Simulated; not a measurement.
Theory: DFT PBE, scalar-relativistic, plane waves, PAW. All cells share a 420 eV cutoff and Γ-centred k meshes spaced at most about 0.3 Å⁻¹ (about 0.25 or finer for metals, 2π included). No spin polarisation in the final relaxations.

All energies are static (0 K, no zero-point motion).

Two forms of Si4Sn were relaxed alike.

A.

```
Si Sn
1.0
     1.88273    1.08699    7.77596
    -1.88273    1.08699    7.77596
     0.00000   -2.17399    7.77596
Si Sn
4 1
Direct
  0.41724 0.41724 0.41724
  0.58276 0.58276 0.58276
  0.20389 0.20389 0.20389
  0.79611 0.79611 0.79611
  0.00000 0.00000 0.00000
```

B.

```
Si Sn
1.0
    -1.72284    1.72284    7.71707
     1.72284   -1.72284    7.71707
     1.72284    1.72284   -7.71707
Si Sn
4 1
Cartesian
  0.0000 0.0000 13.1740
  0.0000 0.0000 4.7871
  0.0000 0.0000 10.6470
  0.0000 0.0000 2.2601
  0.0000 0.0000 7.7171
```

**Question.** Which is lower in energy, and by how much?

**Answer.** A is lower, by 71 meV/atom. A has space group R-3m (No. 166), 19.1 Å³/atom and no gap on its mesh; B has space group I4/mmm (No. 139), 18.3 Å³/atom and no gap. Counting Si atoms around Sn (those within 1.25 times the shortest such distance or 1.15 times the sum of covalent radii; a plus sign parts nearer from farther groups), A has Sn 6 and B has Sn 2+8. The lower one is the more open, so pressure narrows the difference. Even the lower one lies +0.32 eV/atom against the reference forms of the elements (uncorrected), so neither is stable at this level. Both come from invented guesses.

Cells relaxed within their symmetry can be saddle points.

Time and hardware: of two of the runs behind this (PBE cell relaxation; inputs of 5 atoms), the shorter took 4.3 min of wall time and the longer 8.8 min, on one thread of Intel Xeon Platinum 8259CL (Skylake/Cascade Lake). Launch command: `dft run input.yaml --threads 1 --pin off --max-ram 2560MiB --backend cpu --events-out ev --progress --plain --runs-dir out`. The hosts were shared, so the times are rough. The program was a development build.
